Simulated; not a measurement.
# LiTaO3 under strain: ¹⁸¹Ta nuclear quadrupole resonance

Cell: an entry of the Crystallography Open Database (COD), relaxed with PBE at fixed cell and then changed (z stretched by 2 %, ions relaxed).

```xyz
10
Lattice="2.5766 1.4876 4.6854 -2.5766 1.4876 4.6854 0.0000 -2.9753 4.6854" Properties=species:S:1:pos:R:3 pbc="T T T"
Li    0.0000    0.0000    4.0453
Li    0.0000    0.0000   11.0734
Ta    0.0000    0.0000    0.0751
Ta    0.0000    0.0000    7.1032
O    -0.6392   -1.4454    5.7277
O     1.5714    0.1691    5.7277
O    -0.9321    1.2763    5.7277
O    -1.6445   -0.2113    8.0704
O     0.6392    1.5299    8.0704
O     1.0053   -1.3185    8.0704
```

Sites (sets of like atoms) are named by element and the number of their first atom in this list.

Method: Kohn–Sham DFT, PBE, plane waves and PAW, scalar-relativistic, 420 eV cutoff, Γ-centred 7×7×7 k-points, Fermi–Dirac smearing 0.02 eV.

¹⁸¹Ta: I = 7/2, Q = 3170 mb (year-2017 value). Static lattice, zero field.

Q: Predict the zero-field ¹⁸¹Ta lines of each site.

A: For I = 7/2 and η = 0 the lines are |C_Q|/14 times 1, 2 and 3; η shifts the lowest up most.

```json
{"site": "Ta", "atoms": "3, 4", "V_zz (10²¹ V/m²)": "1.50", "C_Q (MHz)": "115", "η": "0.00", "line frequencies (MHz)": "8.21, 16.4, 24.6"}
```

An axis of threefold or higher order runs through Ta, so V_zz lies along it and η is zero.

Without spin–orbit coupling the gradients at and beside Ta can be off by some per cent, at some sites by more. With these PAW files V_zz is typically within 2 to 3 % of all-electron values, but misses above 10 % occur on Ta.

The relaxation (5 steps) took 12 s of wall time (40 s of CPU time) and 0.61 GiB at its peak, on 4 threads of Intel Xeon 6975P-C (Granite Rapids) (x86_64; 16 cores open to the job, memory cap 8.0 GiB, no GPU), a shared host with a load of 0.3 a core.
